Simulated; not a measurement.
Migration: F started in the widest void in zincblende HgS, 65 atoms, charge −1

The calculation used DFT, PBEsol, PAW, plane waves.

Command:

```sh
dft run in.yaml --threads 8 --pin off --max-ram 118750MiB --runs-dir r --events-out ev --progress --plain --backend cuda --devices 0, --max-vram 170GiB
```

The input less its lattice and atoms:

```yaml
crystal:
  symmetry: { detect: false }
kpoints:
  mp_grid: { grid: [1, 1, 1], shift: [0.25, 0.25, 0.25] }
hamiltonian:
  xc: pbesol
total_charge: -1
scf:
  occupations: { method: fermi_dirac, width: 0.01 }
neb:
  images: 5
  f_tol: 0.06
  max_iterations: 90
  relax_end_points: true
```

First end, relaxed:

```
Hg S F
1.0
    11.75409    0.00000    0.00000
     0.00000   11.75409    0.00000
     0.00000    0.00000   11.75409
Hg S F
32 32 1
Direct
  0.00031 0.00053 0.00063
  0.00046 0.00058 0.50275
  0.00048 0.50194 0.00085
  0.99821 0.50060 0.50111
  0.50206 0.00051 0.00101
  0.50077 0.99846 0.50110
  0.50080 0.50068 0.99839
  0.49444 0.49434 0.49514
  0.24974 0.24953 0.99935
  0.25513 0.25522 0.49645
  0.24820 0.74926 0.00216
  0.24946 0.75316 0.50121
  0.74920 0.24820 0.00216
  0.75299 0.24945 0.50134
  0.74977 0.74988 0.00132
  0.74861 0.74859 0.50224
  0.25024 0.99799 0.25044
  0.24879 0.00104 0.74992
  0.25577 0.49579 0.25576
  0.24994 0.50046 0.75370
  0.74959 0.00123 0.24875
  0.75018 0.00016 0.75055
  0.75334 0.50043 0.25009
  0.74900 0.50177 0.74911
  0.99861 0.24964 0.25047
  0.00199 0.24825 0.74970
  0.00188 0.74900 0.24872
  0.00100 0.74946 0.75025
  0.49616 0.25533 0.25576
  0.50092 0.24935 0.75358
  0.50095 0.75267 0.25019
  0.50220 0.74826 0.74886
  0.12426 0.12381 0.12483
  0.12635 0.12571 0.62276
  0.12621 0.62183 0.12654
  0.12462 0.62417 0.62499
  0.62228 0.12580 0.12663
  0.62473 0.12408 0.62517
  0.62466 0.62418 0.12493
  0.62108 0.62052 0.62125
  0.37484 0.37448 0.11716
  0.37407 0.37361 0.63398
  0.37445 0.87439 0.12260
  0.37465 0.87443 0.62709
  0.87484 0.37397 0.12260
  0.87488 0.37418 0.62717
  0.87458 0.87410 0.12441
  0.87387 0.87339 0.62514
  0.37464 0.11687 0.37504
  0.37426 0.12206 0.87524
  0.37395 0.63347 0.37456
  0.37444 0.62674 0.87509
  0.87470 0.12197 0.37479
  0.87437 0.12402 0.87473
  0.87473 0.62658 0.37483
  0.87378 0.62462 0.87429
  0.11696 0.37454 0.37502
  0.12230 0.37407 0.87525
  0.12206 0.87461 0.37476
  0.12399 0.87418 0.87480
  0.63361 0.37379 0.37454
  0.62684 0.37428 0.87507
  0.62671 0.87459 0.37487
  0.62460 0.87355 0.87422
  0.37615 0.37584 0.37654
```

The last end differs by the jump below and was relaxed too.

Atom 65 (F) jumps. The converged band:

| image | path length (Å) | energy (eV) | x of the mover (Å) | y (Å) | z (Å) |
| --- | --- | --- | --- | --- | --- |
| 0 | 0.00 | 0.000 | 4.421 | 4.418 | 4.426 |
| 1 | 0.45 | 0.066 | 4.295 | 4.292 | 4.299 |
| 2 | 0.91 | 0.314 | 4.065 | 4.062 | 4.069 |
| 3 | 1.36 | 0.557 | 3.814 | 3.811 | 3.818 |
| 4 | 1.81 | 0.643 | 3.559 | 3.556 | 3.563 |
| 5 | 2.45 | 0.551 | 3.208 | 3.205 | 3.212 |
| 6 | 3.09 | 0.501 | 2.965 | 2.963 | 2.969 |

Highest image (4):

```
Hg S F
1.0
    11.75409    0.00000    0.00000
     0.00000   11.75409    0.00000
     0.00000    0.00000   11.75409
Hg S F
32 32 1
Cartesian
  0.0784 0.0762 0.0829
  11.7345 11.7322 5.8521
  11.7343 5.8445 11.7389
  11.5686 5.9671 5.9745
  5.8473 11.7323 11.7389
  5.9699 11.5666 5.9745
  5.9700 5.9676 11.5726
  5.8737 5.8708 5.8784
  3.0143 3.0116 0.0703
  2.9508 2.9500 5.7860
  2.9197 8.7764 0.0285
  2.9090 8.7854 5.8554
  8.7783 2.9171 0.0287
  8.7882 2.9064 5.8553
  8.8652 8.8628 0.0422
  8.8294 8.8271 5.9114
  3.0160 0.0599 3.0199
  2.9212 0.0196 8.7835
  2.9533 5.7787 2.9554
  2.9105 5.8465 8.7937
  8.7798 0.0197 2.9248
  8.8667 0.0329 8.8707
  8.7894 5.8465 2.9143
  8.8310 5.9026 8.8347
  0.0654 3.0113 3.0195
  0.0246 2.9165 8.7834
  0.0241 8.7752 2.9249
  0.0378 8.8619 8.8702
  5.7820 2.9485 2.9566
  5.8509 2.9059 8.7932
  5.8511 8.7847 2.9143
  5.9075 8.8262 8.8339
  1.5272 1.5228 1.5318
  1.4603 1.4560 7.2807
  1.4598 7.2725 1.4641
  1.4154 7.3531 7.3619
  7.2763 1.4559 1.4646
  7.3577 1.4114 7.3622
  7.3574 7.3533 1.4198
  7.3382 7.3337 7.3423
  4.5445 4.5400 1.2656
  4.3886 4.3847 7.3238
  4.3752 10.2616 1.4585
  4.3588 10.2056 7.3750
  10.2656 4.3709 1.4585
  10.2098 4.3545 7.3752
  10.3184 10.3143 1.4811
  10.2824 10.2783 7.3648
  4.5431 1.2590 4.5485
  4.3743 1.4511 10.2697
  4.3882 7.3161 4.3929
  4.3581 7.3682 10.2137
  10.2651 1.4510 4.3791
  10.3177 1.4739 10.3224
  10.2090 7.3677 4.3629
  10.2818 7.3575 10.2866
  1.2617 4.5411 4.5475
  1.4541 4.3712 10.2700
  1.4538 10.2618 4.3793
  1.4765 10.3148 10.3223
  7.3193 4.3850 4.3929
  7.3708 4.3550 10.2137
  7.3706 10.2062 4.3629
  7.3602 10.2787 10.2866
  3.5593 3.5562 3.5633
```

Task: What are the barriers forward and back?

Result: 0.643 eV forward and 0.142 eV back, at the single k point (¼, ¼, ¼) without its symmetry partners and without charge corrections. The two differ because the ends are different sites or relaxed into different distortions; from the lower end the barrier is the larger one. The one k point singles out an axis, so the ends can be distorted along it and jumps that symmetry makes equal can differ. The highest image climbed; that it is a first-order saddle isn't proved.

Time: 28 s of wall time on one NVIDIA GB200 with 8 processor threads, on a host shared with other runs; peak host memory 3.1 GiB.
